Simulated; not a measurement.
## 6 guesses for Ge₂TeO₃ and where they end

These are results of an electronic-structure code, DFT PBE, scalar-relativistic, plane waves, PAW, not measurements. All cells share a 420 eV cutoff and Γ-centred k meshes spaced at most about 0.3 Å⁻¹ (about 0.25 or finer for metals, 2π included). No spin polarisation in the final relaxations.

Each guess was relaxed in cell and atoms at zero pressure, within the symmetry of its start. Temperature and zero-point effects are left out. Coordination counts O atoms around Ge and Te (those within 1.25 times the shortest such distance or 1.15 times the sum of covalent radii; a plus sign parts nearer from farther groups; the shortest distance is added where it is long for a bond).

```
guess      made from  start group  V start (Å³/atom)  end group  V end (Å³/atom)  coordination at the end  gap on mesh (eV)  E over the lowest end (meV/atom)
    1  Hf2Sb3Pd type        P-4m2               15.5      P-4m2             17.0             Ge 1+4, Te 4                 0                                 0
    2    random cell        P-62m               20.3     P6/mmm             17.7   Ge 3, Te 12 from 3.5 Å                 0                               202
    3    random cell       P6/mmm               19.0     P6/mmm             16.6               Ge 2, Te 2                 0                               262
    4    random cell       P4/mmm               18.9     P4/mmm             19.9    Ge 2, Te 8 from 3.4 Å                 0                               870
    5  CsAu3Se2 type        P-3m1               18.7      P-3m1             18.3   Ge 3, Te 12 from 3.5 Å                 0                                92
    6  CeZn2Ni3 type       P6/mmm               16.5          ?                ?                        ?                 ?                                 ?
```

Guess 6 as it starts:

Space group P6/mmm (No. 191). a = 5.337 Å, b = 5.337 Å, c = 4.011 Å, α = 90.00°, β = 90.00°, γ = 120.00°
```csv
atom,site,symmetry,x,y,z
Ge,2c,-6m2,0.3333,0.6667,0.0000
Te,1a,6/mmm,0.0000,0.0000,0.0000
O,3g,mmm,0.5000,0.0000,0.5000
```

Task: Predict the end of this guess and its energy over the lowest end.

Result: It ends in space group P6/mmm (No. 191), with a = 5.689 Å, c = 2.897 Å, 13.5 Å³/atom and no gap. It lies 283 meV/atom over the lowest end, above guess 3 and below guess 4. The shortest distance is 2.19 Å (Ge–O) in this end and 1.91 Å (Ge–O) in the lowest (guess 1). This end holds Te–Te chains (shortest 2.90 Å); in the lowest (guess 1) the shortest Te–Te distance is 3.29 Å, near bonding range too.

```yaml
crystal:
  lattice:
    - [5.68883, 0.00000, 0.00000]
    - [-2.84441, 4.92667, 0.00000]
    - [0.00000, 0.00000, 2.89669]
  atoms:
    - { symbol: Ge, position: [0.33333, 0.66667, 0.00000] }
    - { symbol: Ge, position: [0.66667, 0.33333, 0.00000] }
    - { symbol: Te, position: [0.00000, 0.00000, 0.00000] }
    - { symbol: O, position: [0.50000, 0.00000, 0.50000] }
    - { symbol: O, position: [0.00000, 0.50000, 0.50000] }
    - { symbol: O, position: [0.50000, 0.50000, 0.50000] }
```

The zero of energy is the elements' standard structures at the same level (O₂ as a molecule); no fitted shifts are applied.

Task: Is the lowest end bound against the elements?

Result: Yes: its formation energy is −0.63 eV/atom. A negative formation energy is needed for stability but isn't enough: competing phases decide.

Weakly bound directions are ill-defined at this level, which has no dispersion term (P-4m2, P-3m1), and this can change margins and order among such cells. These runs have no spin–orbit coupling, which can matter for Te. A magnetic state wasn't ruled out in cells without spin, among them P4/mmm. The reference form of Te is held partly by dispersion forces, which this level lacks. Cells relaxed within their symmetry can be saddle points. A lower structure may well exist outside this small set. Some types were kept out of the candidates beforehand, so the set may lack a known form.

Cost: 6 of the runs behind this (PBE cell relaxation; inputs of 6 atoms) took 61 s to 4.3 min of wall time each (median 2.3 min), on one thread of Intel Xeon Platinum 8488C (Sapphire Rapids). Launch command: `dft run input.yaml --threads 1 --pin off --max-ram 2560MiB --backend cpu --events-out ev --progress --plain --runs-dir out`. The hosts were shared, and the program was a development build.
